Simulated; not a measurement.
# HfW2: a short molecular-dynamics run

Aim: set HfW2 (a distorted structure, 6 atoms, not relaxed) in motion for 30 steps of 0.5 fs under a Nosé-Hoover thermostat at 900 K, and see how temperature, energy and positions respond.

Method: DFT LDA+U, plane waves, PAW, scalar-relativistic, no spin polarisation.

## 1. Starting point

The cell holds 6 atoms (Hf2W4): a = 5.492 Å, b = 5.478 Å, c = 5.488 Å, α = 60.25°, β = 60.04°, γ = 60.24°.

Structure file:

```cif
data_structure
_symmetry_space_group_name_H-M 'P 1'
_symmetry_Int_Tables_number 1
_cell_length_a 5.4917
_cell_length_b 5.4784
_cell_length_c 5.4884
_cell_angle_alpha 60.246
_cell_angle_beta 60.042
_cell_angle_gamma 60.236
_cell_volume 117.22
loop_
_atom_site_label
_atom_site_type_symbol
_atom_site_fract_x
_atom_site_fract_y
_atom_site_fract_z
_atom_site_occupancy
W1 W 0.58881 0.62576 0.67647 1
W2 W 0.09440 0.63637 0.65573 1
W3 W 0.63032 0.60843 0.11337 1
W4 W 0.63594 0.12138 0.59995 1
Hf1 Hf 0.95609 0.02939 0.00509 1
Hf2 Hf 0.23453 0.23766 0.24082 1
```

## 2. Dynamics

Input file input.yaml:

```yaml
crystal:
  lattice:
    - [-0.011098, 3.890632, 3.87572]
    - [3.872929, -0.010041, 3.874663]
    - [3.872523, 3.889168, -0.009635]
  atoms:
    - { symbol: W, position: [0.588805, 0.625757, 0.67647] }
    - { symbol: W, position: [0.094396, 0.636371, 0.655733] }
    - { symbol: W, position: [0.630319, 0.608435, 0.113372] }
    - { symbol: W, position: [0.635938, 0.121381, 0.599951] }
    - { symbol: Hf, position: [0.956094, 0.029388, 0.005086] }
    - { symbol: Hf, position: [0.234535, 0.237659, 0.240821] }
kpoints:
  mp_grid: { grid: [3, 3, 3] }
magnetization:
  spin_polarized: false
scf:
  occupations: { method: cold, width: 0.15 }
  algorithm: direct_min
hamiltonian:
  pseudopotentials: { kind: paw }
  xc: lda
  hubbard: { sites: [{ species: W, l: d, u_eff: 1.0 }], double_counting: fll }
basis:
  ecutwfc: 420
md:
  timestep: 0.5
  n_steps: 30
  ensemble: nvt_nose_hoover
  temperature: 900.0
  initial_velocities: maxwell_boltzmann
  seed: 811278
```

On the command line:

```
$ dft run input.yaml --threads 2 --pin off --max-ram 2560MiB --backend cpu --events-out ev --progress --plain --runs-dir out
```

The log of the run:

```text
Warning: md: disabling space-group detection — thermal motion breaks the input geometry's symmetry, so no spatial operation reduces the k-mesh or symmetrises the density; time reversal is kept, so that k and −k are solved as one point where they differ and the mesh holds both, and exact exchange and, on two spinor components, a DFT+U term hold to it where the run has them: on two components no moment then forms, and a state that bears one, which a typed moment (crystal.atoms[].spin; refused beside efield: under a hybrid functional) reaches, can lie lower, under hf by electronvolts; crystal.symmetry.detect: false (a key that needs symmetry detection or time reversal refuses this as the deck is read) with time_reversal: false beside it drops time reversal too
Warning: RAYON_NUM_THREADS=2 ignored (pool sized by the plan → 2); use --threads N
W: projections on atomic orbitals take those of the free atom [Kr 4d10 4f14] 5s2 5p6 5d4 6s2, of charge +0.00 (hamiltonian.pseudopotentials.projection_atoms); the dataset's partial waves leave at most 6.5e-5 of an orbital's norm unspanned inside its sphere
Hf: projections on atomic orbitals take those of the free atom [Kr 4d10] 4f14 5s2 5p6 5d2 6s2, of charge +0.00 (hamiltonian.pseudopotentials.projection_atoms); the dataset's partial waves leave at most 4.9e-5 of an orbital's norm unspanned inside its sphere
Engine: dft, aarch64-unknown-linux-gnu
Pseudopotentials: kind: paw
Pseudopotential: W, paw, valence charge 14, recommended cutoff 420 eV (normal), W.paw
Pseudopotential: Hf, paw, valence charge 26, recommended cutoff 420 eV (normal), Hf.paw
Functional definition: SPW92
  exchange = slater_x
  correlation = pw_c
davidson cushion auto → on  (block headroom 11 < Hubbard manifold empty extent 12; pin scf.eigensolver.cushion to override)
Crystal: 6 atoms, lattice volume = 117.219 Å³
Basis set: ecut = 420 eV, 2267 PW (Γ)
Bands: 65, of which v1, the nominal top of the filled ones, is band 54 counted from 1 (53 counted from 0)
Symmetry: 1 space group operations
k-points: 14 of 27 (time reversal used)
Non-local potential: W, projectors of the file, l = 0: 3, l = 1: 2, l = 2: 2, l = 3: 1
Non-local potential: Hf, projectors of the file, l = 0: 3, l = 1: 2, l = 2: 2, l = 3: 3
PAW form: soft (Blöchl's): semilocal exchange-correlation on the pseudo side does not see the compensation charge
PAW frozen core: W, regenerated for the run's functional, and the local potential with it (the file was generated under x = pbe(κ = 0.804, μ = 0.2195149727645171), c = pbe(β = 0.06672455060314922))
PAW frozen core: Hf, regenerated for the run's functional, and the local potential with it (the file was generated under x = pbe(κ = 0.804, μ = 0.2195149727645171), c = pbe(β = 0.06672455060314922))
PAW one-centre angular grid: W, 590 points (default); XC on 64 Gauss nodes
PAW one-centre angular grid: Hf, 590 points (default); XC on 64 Gauss nodes
Initial density: superposition of atomic densities (chi_scale 0.1, normalization cell, long waves kept (reshape's long-wave potential 0.00 eV rms))
Initial wavefunctions: pseudopotential atomic-orbital guess
Functional: x = slater, c = lda
SCF iter   1: F=—  HF=-71482.491525 eV  |F-HF|=—  |Δ(HF+E_count)|=         —  Δρ=1.75e-1  dr2=1.21e2  ethr=1.00e-1  ⟨swp⟩=3.9  Hψ=2522  notcnv=0
preconditioner: auto → Kerker (q_TF=auto, 2.691 Å⁻¹)  [metal: Δε(μ)=0.016 eV  Ē_g=11.292 eV  σ=0.150 eV  W_gap=0.06  n_scr=50 (ndim 8)  ℏωp=26.6 eV  f_vac=0.000  D(μ)=6.05/eV (n_scr^D=58)]
SCF iter   2: F=—  HF=-71470.198591 eV  |F-HF|=—  |Δ(HF+E_count)|=    1.23e1  Δρ=6.86e-2  dr2=1.84e1  ethr=1.00e-1  ⟨swp⟩=2.9  Hψ=2019  notcnv=0
preconditioner: auto → Resta (q_TF=auto, 2.691 Å⁻¹)  ε∞=10.0  [insulator: Δε(μ)=0.182 eV  Ē_g=8.866 eV  σ=0.150 eV  W_gap=0.55  n_scr=50 (ndim 8)  ℏωp=26.6 eV  f_vac=0.000  D(μ)=1.76/eV (n_scr^D=14)  ε∞_Penn≈10.0]
iter 3 solved again at ethr=1.48e-3 eV; its pass at ethr=1.70e-2 eV (dr2=1.60e0 eV) is discarded
SCF iter   3: F=—  HF=-71467.151462 eV  |F-HF|=—  |Δ(HF+E_count)|=    3.05e0  Δρ=1.96e-2  dr2=1.65e0  ethr=1.48e-3  ⟨swp⟩=3.0  Hψ=4210  notcnv=0
SCF iter   4: F=—  HF=-71466.947756 eV  |F-HF|=—  |Δ(HF+E_count)|=   2.04e-1  Δρ=8.73e-3  dr2=2.74e-1  ethr=1.48e-3  ⟨swp⟩=2.6  Hψ=2011  notcnv=0
SCF iter   5: F=—  HF=-71466.905013 eV  |F-HF|=—  |Δ(HF+E_count)|=   4.27e-2  Δρ=1.32e-3  dr2=6.93e-3  ethr=2.54e-4  ⟨swp⟩=2.0  Hψ=1869  notcnv=0
SCF iter   6: F=—  HF=-71466.904130 eV  |F-HF|=—  |Δ(HF+E_count)|=   8.83e-4  Δρ=5.16e-4  dr2=1.07e-3  ethr=6.42e-6  ⟨swp⟩=3.0  Hψ=1989  notcnv=0
SCF iter   7: F=—  HF=-71466.904016 eV  |F-HF|=—  |Δ(HF+E_count)|=   1.14e-4  Δρ=1.55e-4  dr2=9.58e-5  ethr=9.94e-7  ⟨swp⟩=2.0  Hψ=1862  notcnv=0
SCF iter   8: F=—  HF=-71466.904014 eV  |F-HF|=—  |Δ(HF+E_count)|=   2.01e-6  Δρ=7.05e-5  dr2=1.75e-5  ethr=8.87e-8  ⟨swp⟩=4.0  Hψ=2259  notcnv=0
SCF iter   9: F=—  HF=-71466.904010 eV  |F-HF|=—  |Δ(HF+E_count)|=   3.71e-6  Δρ=3.63e-5  dr2=5.01e-6  ethr=1.62e-8  ⟨swp⟩=3.0  Hψ=2060  notcnv=0
SCF iter  10: F=—  HF=-71466.904009 eV  |F-HF|=—  |Δ(HF+E_count)|=   9.82e-7  Δρ=9.02e-6  dr2=2.62e-7  ethr=4.64e-9  ⟨swp⟩=2.0  Hψ=1862  notcnv=0
SCF iter  11: F=—  HF=-71466.904009 eV  |F-HF|=—  |Δ(HF+E_count)|=   2.77e-8  Δρ=2.90e-6  dr2=3.67e-8  ethr=2.43e-10  ⟨swp⟩=3.0  Hψ=2076  notcnv=0
Mixer restart at iter 11: flushing history
iteration 12: the input's own smearing fills from here on; a Gaussian of 0.15 eV has filled iterations ahead of it
SCF iter  12: F=—  HF=-71466.875322 eV  |F-HF|=—  |Δ(HF+E_count)|=         —  Δρ=3.56e-4  dr2=1.28e-4  ethr=3.40e-11  ⟨swp⟩=3.2  Hψ=2072  notcnv=0
SCF iter  13: F=—  HF=-71466.875310 eV  |F-HF|=—  |Δ(HF+E_count)|=   1.20e-5  S|Δr|=    0.00e0  Δρ=2.05e-4  dr2=3.75e-5  ethr=3.40e-11  ⟨swp⟩=5.1  Hψ=3720  notcnv=0
SCF iter  14: F=—  HF=-71466.875306 eV  |F-HF|=—  |Δ(HF+E_count)|=   3.88e-6  S|Δr|=    0.00e0  Δρ=9.07e-5  dr2=2.21e-5  ethr=3.40e-11  ⟨swp⟩=5.0  Hψ=3658  notcnv=0
SCF iter  15: F=—  HF=-71466.875303 eV  |F-HF|=—  |Δ(HF+E_count)|=   2.98e-6  S|Δr|=    0.00e0  Δρ=1.74e-5  dr2=2.71e-7  ethr=3.40e-11  ⟨swp⟩=5.0  Hψ=3363  notcnv=0
SCF iter  16: F=-71466.875303 eV  HF=-71466.875303 eV  |F-HF|=4.10e-8  |Δ(HF+E_count)|=   7.35e-9  S|Δr|=    0.00e0  Δρ=4.43e-6  dr2=3.17e-8  ethr=3.40e-11  ⟨swp⟩=4.0  Hψ=2728  notcnv=0
SCF 1 converged in 16 iterations: F = -71466.875303 eV  dr2 = 3.17e-8
  Residual-converged pass: ⟨swp⟩=2.0  Hψ=1535  notcnv=0  max |occ|·‖R‖ = 5.9e-6 eV (tolerance 6.7e-6 eV)  dr2=3.17e-8  dr2_onsite=2.34e-8  max |Δocc| = 8.5e-11
NSCF: frozen V_eff on 14 k-points
md step     0: t =     0.00 fs  T =   900.0 K  F+E_penalty+E_count = -71466.87530272 eV  E_kin = 0.581670 eV  conserved = -71466.29363273 eV  (16 SCF iters)
Initial density: handed on by an earlier stage of this run
Initial wavefunctions: those handed on with the density
iter 1 solved again at ethr=1.36e-6 eV; its pass at ethr=1.00e-1 eV (dr2=1.47e-3 eV) is discarded
SCF iter   1: F=—  HF=-71466.881586 eV  |F-HF|=—  |Δ(HF+E_count)|=         —  Δρ=2.47e-4  dr2=7.97e-5  ethr=1.36e-6  ⟨swp⟩=5.7  Hψ=4910  notcnv=0
preconditioner: auto → Kerker (q_TF=auto, 2.691 Å⁻¹)  [metal: Δε(μ)=0.034 eV  Ē_g=8.969 eV  σ=0.150 eV  W_gap=0.16  n_scr=50 (ndim 8)  ℏωp=26.6 eV  f_vac=0.000  D(μ)=6.33/eV (n_scr^D=58)]
SCF iter   2: F=—  HF=-71466.881573 eV  |F-HF|=—  |Δ(HF+E_count)|=   1.27e-5  S|Δr|=    0.00e0  Δρ=1.42e-4  dr2=2.93e-5  ethr=7.38e-8  ⟨swp⟩=2.1  Hψ=1862  notcnv=0
SCF iter   3: F=—  HF=-71466.881566 eV  |F-HF|=—  |Δ(HF+E_count)|=   7.22e-6  S|Δr|=    0.00e0  Δρ=3.92e-5  dr2=4.02e-6  ethr=2.71e-8  ⟨swp⟩=3.0  Hψ=2037  notcnv=0
iter 4 solved again at ethr=2.78e-10 eV; its pass at ethr=3.72e-9 eV (dr2=3.00e-7 eV) is discarded
SCF iter   4: F=—  HF=-71466.881566 eV  |F-HF|=—  |Δ(HF+E_count)|=   6.35e-7  S|Δr|=    0.00e0  Δρ=1.50e-5  dr2=3.06e-7  ethr=2.78e-10  ⟨swp⟩=3.0  Hψ=3993  notcnv=0
SCF iter   5: F=—  HF=-71466.881566 eV  |F-HF|=—  |Δ(HF+E_count)|=   7.52e-8  S|Δr|=    0.00e0  Δρ=6.39e-6  dr2=7.30e-8  ethr=2.78e-10  ⟨swp⟩=4.0  Hψ=2301  notcnv=0
SCF iter   6: F=-71466.881565 eV  HF=-71466.881565 eV  |F-HF|=5.88e-9  |Δ(HF+E_count)|=   4.85e-8  S|Δr|=    0.00e0  Δρ=2.68e-6  dr2=9.39e-9  ethr=6.76e-11  ⟨swp⟩=4.0  Hψ=2341  notcnv=0
SCF 2 converged in 6 iterations: F = -71466.881565 eV  dr2 = 9.39e-9
  Residual-converged pass: ⟨swp⟩=2.1  Hψ=1628  notcnv=0  max |occ|·‖R‖ = 6.4e-6 eV (tolerance 6.7e-6 eV)  dr2=9.47e-9  dr2_onsite=3.26e-9  max |Δocc| = 1.7e-11
md step     1: t =     0.50 fs  T =   909.7 K  F+E_penalty+E_count = -71466.88156547 eV  E_kin = 0.587932 eV  conserved = -71466.29363296 eV  (6 SCF iters)
iter 1 solved again at ethr=1.36e-6 eV; its pass at ethr=1.00e-1 eV (dr2=1.46e-3 eV) is discarded
SCF iter   1: F=—  HF=-71466.888095 eV  |F-HF|=—  |Δ(HF+E_count)|=         —  Δρ=2.48e-4  dr2=8.11e-5  ethr=1.36e-6  ⟨swp⟩=5.8  Hψ=4913  notcnv=0
preconditioner: auto → Kerker (q_TF=auto, 2.691 Å⁻¹)  [metal: Δε(μ)=0.034 eV  Ē_g=8.969 eV  σ=0.150 eV  W_gap=0.16  n_scr=50 (ndim 8)  ℏωp=26.6 eV  f_vac=0.000  D(μ)=6.35/eV (n_scr^D=58)]
SCF iter   2: F=—  HF=-71466.888082 eV  |F-HF|=—  |Δ(HF+E_count)|=   1.29e-5  S|Δr|=    0.00e0  Δρ=1.42e-4  dr2=2.98e-5  ethr=7.51e-8  ⟨swp⟩=2.1  Hψ=1862  notcnv=0
SCF iter   3: F=—  HF=-71466.888074 eV  |F-HF|=—  |Δ(HF+E_count)|=   7.45e-6  S|Δr|=    0.00e0  Δρ=3.92e-5  dr2=4.05e-6  ethr=2.76e-8  ⟨swp⟩=3.0  Hψ=2035  notcnv=0
iter 4 solved again at ethr=2.22e-10 eV; its pass at ethr=3.75e-9 eV (dr2=2.40e-7 eV) is discarded
```

(Continued in part 2 of 2.)

The run behind this (6 atoms in its input) needed 3.6 min of wall time on 2 threads of Arm Neoverse V1. The host was shared, and the program was a development build.
